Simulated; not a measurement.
**NiCl2, rutile type: two electronic states of one cell**

Aim: solve NiCl2, rutile type (a known structure type filled with other elements, at an estimated volume) from each of its saved states, at one geometry and mesh, and see which is lowest and how they differ.

Method: DFT, LDA, with U_eff = 2.71 eV on Ni d, plane waves, PAW.

## Step 1: The structure

Symmetry: P4_2/mnm, No. 136, tetragonal system. Conventional cell: a = 5.767 Å, b = 5.767 Å, c = 3.791 Å, α = 90.00°, β = 90.00°, γ = 90.00°. Ni (site symmetry mmm) has 6 Cl at 2.48 Å as nearest neighbours. Cl (site symmetry m2m) is surrounded by 3 Ni at 2.48 Å.

Structure file:

```
CELL_PARAMETERS angstrom
5.76680 0.00000 0.00000
0.00000 5.76680 0.00000
0.00000 0.00000 3.79081
ATOMIC_POSITIONS crystal
Ni 0.00000 0.00000 0.00000
Ni 0.50000 0.50000 0.50000
Cl 0.30400 0.30400 0.00000
Cl 0.69600 0.69600 0.00000
Cl 0.80400 0.19600 0.50000
Cl 0.19600 0.80400 0.50000
```

The states: A, Ni1 up, Ni2 up (collinear spin); B, Ni1 up, Ni2 down (collinear spin). Each run reads its own saved solution as saved_state.

## Step 2: Run from state A

Contents of input.yaml:

```yaml
crystal:
  lattice:
    - [5.76679675, 0.0, 0.0]
    - [0.0, 5.76679675, 0.0]
    - [0.0, 0.0, 3.79081352]
  atoms:
    - { symbol: Ni, position: [0.0, 0.0, 0.0], spin: 2.0 }
    - { symbol: Ni, position: [0.5, 0.5, 0.5], spin: 2.0 }
    - { symbol: Cl, position: [0.304, 0.304, 0.0] }
    - { symbol: Cl, position: [0.696, 0.696, 0.0] }
    - { symbol: Cl, position: [0.804, 0.196, 0.5] }
    - { symbol: Cl, position: [0.196, 0.804, 0.5] }
kpoints:
  mp_grid: { grid: [4, 4, 6], shift: [0, 0, 0] }
magnetization:
  spin_polarized: true
scf:
  occupations: { method: fermi_dirac, width: 0.0104 }
  lower_state_search: "off"
  max_iter: 200
hamiltonian:
  pseudopotentials: { kind: paw }
  xc: lda
  hubbard:
    projectors: all-electron-ortho-atomic
    sites: [{ species: Ni, l: d, u_eff: 2.71 }]
basis:
  ecutwfc: 420
  fft_grid_basis: typed
output:
  forces: true
  stress: true
  eigenvalues: true
  bader: true
  populations: true
  elf: true
  write_potential: true
  volumetric_format: npy
  dos:
    e_range: [-12, 8]
    de: 0.05
    projected: { site_lists: { Cl: [Cl], Ni: [Ni] } }
checkpoint:
  read: saved_state
```

## Step 4: Run from state B

Edit input.yaml of step 2 so:

```diff
@@ -7,3 +7,3 @@
     - { symbol: Ni, position: [0.0, 0.0, 0.0], spin: 2.0 }
-    - { symbol: Ni, position: [0.5, 0.5, 0.5], spin: 2.0 }
+    - { symbol: Ni, position: [0.5, 0.5, 0.5], spin: -2.0 }
     - { symbol: Cl, position: [0.304, 0.304, 0.0] }
@@ -14,2 +14,16 @@
   mp_grid: { grid: [4, 4, 6], shift: [0, 0, 0] }
+  band_path:
+    path:
+      - [0.0, 0.0, 0.0]
+      - [0.0, 0.5, 0.0]
+      - [0.5, 0.5, 0.0]
+      - [0.0, 0.0, 0.0]
+      - [0.0, 0.0, 0.5]
+      - [0.0, 0.5, 0.5]
+      - [0.5, 0.5, 0.5]
+      - [0.0, 0.0, 0.5]
+      - [0.0, 0.5, 0.0]
+      - [0.0, 0.5, 0.5]
+      - [0.5, 0.5, 0.0]
+    npoints: 6
 magnetization:
```

(Steps that only read results are left out.)

**Question.** What will these runs give? Wanted: for each run, free energy; largest site moment; size of the net moment; gap; pressure; largest force.

The runs gave:

| state | free energy (meV/atom) | largest site moment (μB) | size of the net moment (μB/cell) | gap (eV) | pressure (GPa) | largest force (eV/Å) | SCF cycles |
| --- | --- | --- | --- | --- | --- | --- | --- |
| A | 31.4 | 1.57 | 4.00 | 0.61 | -9.4 | 0.24 | 8 |
| B | 0.0 | 1.48 | 0.00 | 1.10 | -10.1 | 0.25 | 11 |

What this shows: State B wins by 31.4 meV per atom over A. Gaps that take in a band path and gaps read on the mesh alone aren't sampled alike. At the same volume their pressures differ by 0.7 GPa. Every run converged, so convergence alone does not show that a state is the lowest.

Caveats: gaps of Fe, Co and Ni magnets can come out low on these datasets.

Cost: of two timed runs behind this (inputs of 6 atoms), the shorter took 57 s of wall time and the longer 85 s, on one thread (processor not recorded). The program was a development build.
